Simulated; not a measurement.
# Structures of VS₃: which is lowest?

Plane-wave DFT with scalar-relativistic PAW potentials, cutoff 420 eV, Γ-centred meshes chosen by cell and gap, Gaussian smearing with energies taken to zero width. Every cell was relaxed (cell and atoms) in a run of its own, within the symmetry of its start. Functional: PBE.

Relaxed structures (starts from databases or built by putting these elements on another compound's sites):
A. Fm-3m, 4 atoms in the computed cell, a = 6.116 Å; sites (symmetry × multiplicity) V m-3m × 4, S -43m × 8 + m-3m × 4; start: built
B. I4/mmm, 4 atoms in the computed cell, a = 3.364 Å, c = 14.326 Å; sites (symmetry × multiplicity) V 4/mmm × 2, S -4m2 × 4 + 4/mmm × 2; start: built
C. Pm-3n, 8 atoms in the computed cell, a = 4.904 Å; sites (symmetry × multiplicity) V m-3. × 2, S -4m.2 × 6; start: built

Question: Rank them by energy. Could pressure change the order?

Answer:
| structure | group | E − E(lowest) (meV/atom) | V (Å³/atom) | gap on mesh (eV) |
| --- | --- | --- | --- | --- |
| B | I4/mmm | 0.0 | 20.26 | 0.00 |
| C | Pm-3n | 49 | 14.74 | 0.00 |
| A | Fm-3m | 255 | 14.30 | 0.00 |

B is lowest, 49 meV/atom under C. C is denser by 5.52 Å³/atom, so pressure favours it: ΔE/ΔV, with ΔE in eV and 1 eV/Å³ = 160.2 GPa, gives about 1.4 GPa for equal enthalpy if both cells were rigid, a rough figure since the two compress differently. Without a dispersion term the weakly bound lowest cell is too large, so ΔV and this pressure are artefacts in part: a slight pressure closes the gap between layers first. Other structures may lie lower than all of these, and vibrations aren't counted.

Moments started parallel, and an antiferromagnetic order may lie lower. Magnetic cells started from one order each; another order can shift an energy by tens of meV per atom.

Run times: 3 timed runs behind this (PBE cell relaxation; inputs of 4 to 8 atoms) needed 36 s to 22 min of wall time each, on one thread of various Arm Neoverse and Intel Xeon processors. Launch command: `dft run input.yaml --threads 1 --pin off --max-ram 2560MiB --backend cpu --events-out ev --progress --plain --runs-dir out`. The hosts were shared, so the times are rough. The program was a development build.
